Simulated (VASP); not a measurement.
Here is a VASP 6.6.1 calculation.

Contents of INCAR:

```
PREC = Accurate ; ENCUT = 600
EDIFF = 1E-6 ; ISMEAR = 1
SIGMA = 0.2 ; LREAL = F
LASPH = T ; NELM = 60
ALGO = Fast ; ISIF = 3
LWAVE = F ; LCHARG = F
GGA = PS ; IBRION = 2
NSW = 40 ; EDIFFG = -0.005
KPAR = 4
```

File KPOINTS:

```
regular mesh
0
Gamma
  10 10 10
```

File POSCAR:

```
Ti3N4
1.0
    4.2400000000      0.0000000000      0.0000000000
    0.0000000000      4.2400000000      0.0000000000
    0.0000000000      0.0000000000      4.2400000000
Ti N
3 4
Direct
    0.0000000000      0.5000000000      0.5000000000
    0.5000000000      0.0000000000      0.5000000000
    0.5000000000      0.5000000000      0.0000000000
    0.5000000000      0.5000000000      0.5000000000
    0.5000000000      0.0000000000      0.0000000000
    0.0000000000      0.5000000000      0.0000000000
    0.0000000000      0.0000000000      0.5000000000
```

Potentials or basis: VASP PAW PBE potentials, release 64 (Ti_sv, N).

The run is started by

```sh
$ cat potpaw_PBE.64/Ti_sv/POTCAR potpaw_PBE.64/N/POTCAR > POTCAR
$ mpirun -np 4 vasp_std > vasp.out
```

Question: What does it give for the relaxed volume?

Answer: 9.95 Å³/atom.

Question: Predict the band gap on the k mesh.

Answer: None (metal or under the smearing width).

Question: Estimate the space group after relaxing (to 0.05 Å).

Answer: Pm-3m (No. 221).

Step by step:
```
step  energy change (eV)  largest force (eV/Å)  pressure (GPa)  volume (Å³)
   1              0.0000                0.0000          -20.13        76.23
   2              0.3991                0.0000           39.57        62.11
   3             -0.4457                0.0000           -0.73        69.84
   4             -0.4461                0.0000           -0.06        69.68
```

Caveat: the PAW data sets were made with another functional, which shifts forces and pressure a little.

The PBEsol cell relaxation behind this (7 atoms in its input) needed 4.2 min on 4 MPI ranks of Intel Xeon Platinum 8488C (Sapphire Rapids). The host was shared with other jobs.
